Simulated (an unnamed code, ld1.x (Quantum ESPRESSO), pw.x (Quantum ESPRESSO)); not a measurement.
ruthenium: does the RRKJ potential hold in the solid?

```json
{
 "Element": "ruthenium",
 "Generator": "ld1.x (Quantum ESPRESSO) 7.5",
 "Type": "norm-conserving RRKJ (Kleinman–Bylander form)",
 "Functional": "PBE",
 "Relativity": "scalar-relativistic",
 "Frozen core": "[Kr]",
 "Valence charge": "8",
 "Reference configuration": "4d7 5s0 5p1",
 "Partial waves": "5p (bound): rc 3.25 bohr; 4d (bound): rc 1.45 bohr; 5s (bound, empty): rc 1.70 bohr",
 "Local potential": "the s channel",
 "Core correction": "none",
 "rho0": "0.02"
}
```

Crystal test: fcc Ru in pw.x 7.5, no spin, 15³ k-points, Fermi–Dirac smearing 0.01 Ry, cutoffs 110/440 Ry. The reference is all-electron LAPW (unnamed code) with the same functional, mesh and smearing; V0 and B0 come from Birch–Murnaghan fits to the pressures at five volumes. Errors are pseudo minus all-electron; Δ is the rms difference of the E(V) curves that follow from these fits, minima aligned, over ±6 % about the mean V0. Mesh and smearing are coarse, so the numbers serve the comparison and aren't converged zero-temperature values; the lattice is a test structure that the element need not adopt.

All-electron: a0 = 3.812 Å (V0 = 13.85 Å³/atom), B0 = 303.1 GPa.

How far does the potential miss the all-electron equation of state?

mean pressure error (GPa): +4.50; a0 (Å): 3.831; a0 error (%): +0.48; B0 error (%): -2.7; Δ (meV/atom): 13.2. The largest radius (3.25 bohr) exceeds half the bond length (2.54 bohr), so the spheres overlap, which is one possible source of error among others. The logarithmic derivative shows an extra or strongly shifted pseudo pole above the reference energy (s near 0.04 Ry).

```json
{"V (Å³/atom)": "13.123", "P all-electron (GPa)": "18.67", "P pseudo (GPa)": "23.87"}
{"V (Å³/atom)": "13.469", "P all-electron (GPa)": "9.10", "P pseudo (GPa)": "13.91"}
{"V (Å³/atom)": "13.814", "P all-electron (GPa)": "0.83", "P pseudo (GPa)": "5.29"}
{"V (Å³/atom)": "14.159", "P all-electron (GPa)": "-6.32", "P pseudo (GPa)": "-2.17"}
{"V (Å³/atom)": "14.505", "P all-electron (GPa)": "-12.49", "P pseudo (GPa)": "-8.62"}
```

At the middle volume, how do free energy and pressure move when the wave cutoff is lowered (ecutrho kept at four times it)?

```json
{"cutoff (Ry)": "50", "shift of F (meV/atom)": "+129.7", "shift of P (GPa)": "-2.98"}
{"cutoff (Ry)": "66", "shift of F (meV/atom)": "+56.6", "shift of P (GPa)": "-1.53"}
{"cutoff (Ry)": "88", "shift of F (meV/atom)": "+8.8", "shift of P (GPa)": "+0.17"}
```

Input at the middle volume:

```
&control
  calculation='scf', prefix='x', pseudo_dir='./', outdir='./tmp', tstress=.true., disk_io='none'
/
&system
  ibrav=0, nat=1, ntyp=1, ecutwfc=110, ecutrho=440, nbnd=11,
  occupations='smearing', smearing='fd', degauss=0.01
/
&electrons
  conv_thr=1e-09, mixing_beta=0.4, electron_maxstep=70
/
ATOMIC_SPECIES
Ru 1.0 Ru.UPF
CELL_PARAMETERS angstrom
  0.00000000 1.90442183 1.90442183
  1.90442183 0.00000000 1.90442183
  1.90442183 1.90442183 0.00000000
ATOMIC_POSITIONS crystal
Ru 0.0000 0.0000 0.0000
K_POINTS automatic
15 15 15 0 0 0
```

```bash
pw.x < Ru.scf.in > Ru.scf.out
```

Lines of the output:

```
Message from routine setup:
     using ibrav=0 with symmetry is DISCOURAGED, use correct ibrav instead
     lattice parameter (alat)  =       5.0895  a.u.
     unit-cell volume          =      93.2215 (a.u.)^3
     number of electrons       =         8.00
     number of Kohn-Sham states=           11
     kinetic-energy cutoff     =     110.0000  Ry
     charge density cutoff     =     440.0000  Ry
     scf convergence threshold =      1.0E-09
     Exchange-correlation= PBE
     number of k points=   120  Fermi-Dirac smearing, width (Ry)=  0.0100
     iteration #  1     ecut=   110.00 Ry     beta= 0.40
     total energy              =     -32.95406381 Ry
     estimated scf accuracy    <       0.25953459 Ry
     iteration #  2     ecut=   110.00 Ry     beta= 0.40
     total energy              =     -32.97067078 Ry
     estimated scf accuracy    <       0.01690358 Ry
     iteration #  3     ecut=   110.00 Ry     beta= 0.40
     total energy              =     -32.97458452 Ry
     estimated scf accuracy    <       0.00020891 Ry
     iteration #  4     ecut=   110.00 Ry     beta= 0.40
     c_bands:  1 eigenvalues not converged
     c_bands:  1 eigenvalues not converged
     total energy              =     -32.97477115 Ry
     estimated scf accuracy    <       0.00007504 Ry
     iteration #  5     ecut=   110.00 Ry     beta= 0.40
     total energy              =     -32.97479047 Ry
     estimated scf accuracy    <       0.00000583 Ry
     iteration #  6     ecut=   110.00 Ry     beta= 0.40
     total energy              =     -32.97479047 Ry
     estimated scf accuracy    <       0.00000155 Ry
     iteration #  7     ecut=   110.00 Ry     beta= 0.40
     total energy              =     -32.97479063 Ry
     estimated scf accuracy    <       0.00000006 Ry
     iteration #  8     ecut=   110.00 Ry     beta= 0.40
     total energy              =     -32.97479066 Ry
     estimated scf accuracy    <       0.00000001 Ry
     iteration #  9     ecut=   110.00 Ry     beta= 0.40
     the Fermi energy is    16.2848 ev
!    total energy              =     -32.97479066 Ry
     estimated scf accuracy    <          1.6E-10 Ry
     smearing contrib. (-TS)   =      -0.00474938 Ry
     The total energy is F=E-TS. E is the sum of the following terms:
     one-electron contribution =      12.51181591 Ry
     hartree contribution      =       2.04018796 Ry
     xc contribution           =      -6.75453054 Ry
     ewald contribution        =     -40.76751462 Ry
     convergence has been achieved in   9 iterations
          total   stress  (Ry/bohr**3)                   (kbar)     P=       52.91
     Message from routine punch:
     Nothing written, as per user request (disk_io='none')
```

The run at the middle volume (120 k-points, 9 iterations) took about 31 s on one core of a shared host (Neoverse-V2, 192 threads, 742 GiB, load 58).
